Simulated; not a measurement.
# ThTe in the PtS-type structure

The computed numbers are results of LDA, scalar-relativistic (no spin polarisation) in a plane-wave PAW code at 420 eV, 8×8×4 k-mesh, Gaussian smearing of 0.05 eV. The datasets are the program's generated set soft_2.

```xyz
4
Lattice="3.8091 0.0000 0.0000 0.0000 3.8091 0.0000 0.0000 0.0000 9.7186" Properties=species:S:1:pos:R:3 pbc="T T T"
Th    0.0000    1.9045    0.0000
Th    1.9045    0.0000    4.8593
Te    0.0000    0.0000    2.4297
Te    0.0000    0.0000    7.2890
```

This is a trial structure; measured cells of the compound in the Crystallography Open Database are in space group Pm-3m.

Task: Which orbitals carry the states at the Fermi level, and how many states are there?

Result: Within 0.1 eV of it: Th 6d 70 %, Th 5f 16 % (shares among the projected shells). The density of states at the Fermi level is about 4.7 states/eV per cell, averaged over 0.3 eV.

Density of states (tetrahedra, averaged over 0.4 eV; states/eV per cell of 4 atoms; energy in eV from the Fermi level):

```json
{"E (eV)": "-5.25", "DOS": "0.0"}
{"E (eV)": "-4.85", "DOS": "0.7"}
{"E (eV)": "-4.45", "DOS": "3.0"}
{"E (eV)": "-4.05", "DOS": "4.6"}
{"E (eV)": "-3.65", "DOS": "3.5"}
{"E (eV)": "-3.25", "DOS": "3.8"}
{"E (eV)": "-2.85", "DOS": "3.3"}
{"E (eV)": "-2.45", "DOS": "2.6"}
{"E (eV)": "-2.05", "DOS": "2.5"}
{"E (eV)": "-1.65", "DOS": "3.8"}
{"E (eV)": "-1.25", "DOS": "2.9"}
{"E (eV)": "-0.85", "DOS": "3.0"}
{"E (eV)": "-0.45", "DOS": "3.7"}
{"E (eV)": "-0.05", "DOS": "4.7"}
{"E (eV)": "0.35", "DOS": "4.1"}
{"E (eV)": "0.75", "DOS": "6.8"}
{"E (eV)": "1.15", "DOS": "14.9"}
{"E (eV)": "1.55", "DOS": "17.4"}
{"E (eV)": "1.95", "DOS": "22.1"}
{"E (eV)": "2.35", "DOS": "13.2"}
{"E (eV)": "2.75", "DOS": "5.1"}
{"E (eV)": "3.15", "DOS": "4.3"}
```

A formal count (Th⁴⁺, Te²⁻) leaves 2 electrons a formula unit beyond the anions' closed shells. They go into the bands above the anion p states, which fits the metal found.

Spin–orbit coupling, which matters for such heavy elements, is left out.

Cost: the LDA single point behind this (4 atoms in its input) needed 33 s on 4 threads of Arm Neoverse N1, with a peak memory of 0.77 GiB. The command was `dft run input.yaml --threads 4 --pin off --max-ram 4096MiB --backend cpu --events-out ev --progress --plain --runs-dir out`. The host was shared, and the program was a development build.
